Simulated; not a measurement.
# k/2H: the band gap up the ladder of functionals

An exercise on one series of results from a longer session: the logs are not shown, and one member is left open.

The runs shown are made with an electronic-structure code. PAW datasets, plane waves. No spin polarisation and no zero-point or thermal motion; the cell was built from a prototype and may be hypothetical.

### The structure to begin with

The cell was relaxed beforehand with r2SCAN+rVV10.

Space group P-6m2 (No. 187), hexagonal; a = 3.302 Å, c = 13.122 Å in the conventional setting, 20.66 Å³ an atom. Near W stand 6 Se at 2.53 Å; near Mo stand 6 Se at 2.53 Å; near Se stand 3 W at 2.53 Å; near Se stand 3 Mo at 2.53 Å.

The structure in full:

Space group P-6m2 (No. 187). a = 3.302 Å, b = 3.302 Å, c = 13.122 Å, α = 90.00°, β = 90.00°, γ = 120.00°
| atom | site | symmetry | x | y | z |
| --- | --- | --- | --- | --- | --- |
| W | 1e | -6m2 | 0.6667 | 0.3333 | 0.0000 |
| Mo | 1d | -6m2 | 0.3333 | 0.6667 | 0.5000 |
| Se | 2h | 3m. | 0.3333 | 0.6667 | 0.1269 |
| Se | 2i | 3m. | 0.6667 | 0.3333 | 0.6264 |

Set-up of the first run:

Contents of input.yaml:

```yaml
crystal:
  lattice:
    - [3.3024608026, 2.9e-09, 0.0]
    - [-1.6512304038, 2.8600149486, 0.0]
    - [0.0, 0.0, 13.1219073969]
  atoms:
    - { symbol: W, position: [0.6666666667, 0.3333333333, 0.0] }
    - { symbol: Mo, position: [0.3333333333, 0.6666666667, 0.5] }
    - { symbol: Se, position: [0.3333333333, 0.6666666667, 0.1268549994] }
    - { symbol: Se, position: [0.6666666667, 0.3333333333, 0.626377567] }
    - { symbol: Se, position: [0.3333333333, 0.6666666667, 0.8731450006] }
    - { symbol: Se, position: [0.6666666667, 0.3333333333, 0.373622433] }
kpoints:
  mp_grid: { grid: [12, 12, 2] }
  band_path:
    path:
      - [[0.0, 0.0, 0.0], [0.5, 8.013968491881e-17, -1.966015679925e-34], [0.3333333333333, 0.3333333333333, -1.212546148651e-34], [0.0, 0.0, 0.0], [1.21304151657e-52, -2.459760291996e-55, 0.5], [0.5, 8.013968491881e-17, 0.5], [0.3333333333333, 0.3333333333333, 0.5], [1.21304151657e-52, -2.459760291996e-55, 0.5]]
      - [[0.5, 8.013968491881e-17, 0.5], [0.5, 8.013968491881e-17, -1.966015679925e-34]]
      - [[0.3333333333333, 0.3333333333333, 0.5], [0.3333333333333, 0.3333333333333, -1.212546148651e-34]]
    npoints: 10
hamiltonian:
  xc: pbe
scf:
  occupations: { method: fermi_dirac, width: 0.02 }
  n_extra_bands: 5
output:
  forces: true
  stress: true
  eigenvalues: true
```

Started as:

```console
$ dft run input.yaml --threads 4 --pin off --max-ram 6451MiB --backend cpu --events-out ev --progress --plain --runs-dir out
```

Among the steps run: Band structure with PBE; Single point with r2SCAN; HSE06; Single point with PBE+SOC; PBE0 at the same geometry.

One table of the session follows, with a row left open; its other results are not shown here.

| level | gap (eV) |
| --- | --- |
| PBE | 0.96 |
| r2SCAN | 1.05 |
| HSE06 | ? |
| PBE+SOC | 0.86 |
| PBE0 | 2.07 |

**Question.** Estimate the row for HSE06.

The run gave: gap (eV): 1.42. In the column «gap (eV)» it lies between r2SCAN (1.05) and PBE0 (2.07).

Meshes: PBE 12×12×2, r2SCAN 12×12×2, HSE06 6×6×2, PBE+SOC 12×12×2, PBE0 6×6×2

Against HSE06, PBE is short by 0.46 eV, at 68 % of it, and r2SCAN 74 %. PBE0 lies 0.66 eV above HSE06, which differs from it by screening the long-range exchange.

Limits of these values: Warnings in the runs' records: stress exchange threshold loose, stress scf threshold loose.

Run times: 5 timed runs behind this (inputs of 6 atoms) took 15 s to 2.4 min of wall time each (median 64 s), on 4 threads of Arm Neoverse V2. Among them: PBE band structure, 15 s; r2SCAN single point, 19 s; HSE06 single point, 2.4 min; PBE0 single point, 2.4 min. This isn't a like-for-like benchmark. The hosts were shared, so the times are rough. The program was a development build.
